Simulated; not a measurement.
Method: DFT PBE, scalar-relativistic, plane waves, PAW. All cells share a 420 eV cutoff and Γ-centred k meshes spaced at most about 0.3 Å⁻¹ (about 0.25 or finer for metals, 2π included). No spin polarisation.

These are static total energies at zero pressure.

Task: Order these relaxed structures of CsYb3Ta2W by energy, lowest first, with the energy over the lowest of them.
A.

```
Cs Yb Ta W
1.0
     5.00063    0.00000    0.00000
     0.00000    5.00063    0.00000
     0.00000    0.00000   11.14205
Cs Yb Ta W
1 3 2 1
Direct
  0.00000 0.00000 0.00000
  0.00000 0.00000 0.33091
  0.00000 0.00000 0.66909
  0.50000 0.50000 0.00000
  0.00000 0.50000 0.50000
  0.50000 0.00000 0.50000
  0.50000 0.50000 0.50000
```

B.

```
Cs Yb Ta W
1.0
     5.10602    0.00000    0.00000
    -2.55301    4.42195    0.00000
     0.00000    0.00000    8.71582
Cs Yb Ta W
1 3 2 1
Direct
  0.00000 0.00000 0.50000
  0.33333 0.66667 0.81987
  0.33333 0.66667 0.18013
  0.66667 0.33333 0.50000
  0.00000 0.00000 0.00000
  0.66667 0.33333 0.00000
  0.33333 0.66667 0.50000
```

Result: A (0 meV/atom), B (172 meV/atom). Forms: A P4/mmm; B P-6m2. Counting all near atoms (those within 1.25 times the shortest distance at each site; a plus sign parts nearer from farther groups; a slash parts the counts of unlike sites): A has Cs 6, Yb 4/4+2, Ta 2, W 4; B has Cs 6, Yb 6/1+7, Ta 3+6, W 8. Both come from invented guesses. Even the lowest of the cells shown lies +1.28 eV/atom against the elements.

These runs have no spin–orbit coupling, which can matter for Ta and W. The 4f shell of Yb is treated without a Hubbard U. Cells relaxed within their symmetry can be saddle points. Some structure types and database cells were kept out of the candidates from the start, so a known form may be missing.
